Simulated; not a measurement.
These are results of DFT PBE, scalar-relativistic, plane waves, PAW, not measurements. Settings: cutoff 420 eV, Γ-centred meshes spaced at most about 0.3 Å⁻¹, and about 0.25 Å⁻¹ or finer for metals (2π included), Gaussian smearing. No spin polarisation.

Temperature and zero-point effects are left out.

**Question.** Which of these relaxed structures of Be3B is the lowest in energy?
1. Space group Pm-3m (No. 221), cubic, a = 3.068 Å. Around Be lie 4 B at 2.17 Å and 8 Be at 2.17 Å; around B lie 12 Be at 2.17 Å.
2. Space group Pm-3m (No. 221), cubic, a = 3.560 Å. Be has 2 B at 1.78 Å; B has 6 Be at 1.78 Å.

**Answer.** 1. The other, cell 2, lies 36 meV/atom higher. Forms: cell 1 Cu3Au (L1_2) type, Pm-3m; cell 2 anti-ReO3 type, Pm-3m. Counting Be atoms around B (those within 1.25 times the shortest such distance or 1.15 times the sum of covalent radii; the shortest distance is added where it is long for a bond): cell 1 has B 12 from 2.2 Å; cell 2 has B 6. Both come from invented guesses. Even the lowest of the cells shown lies +0.23 eV/atom against the elements.

Cells relaxed within their symmetry can be saddle points. Some candidate types were left out of the draw beforehand, so a known form may be missing.
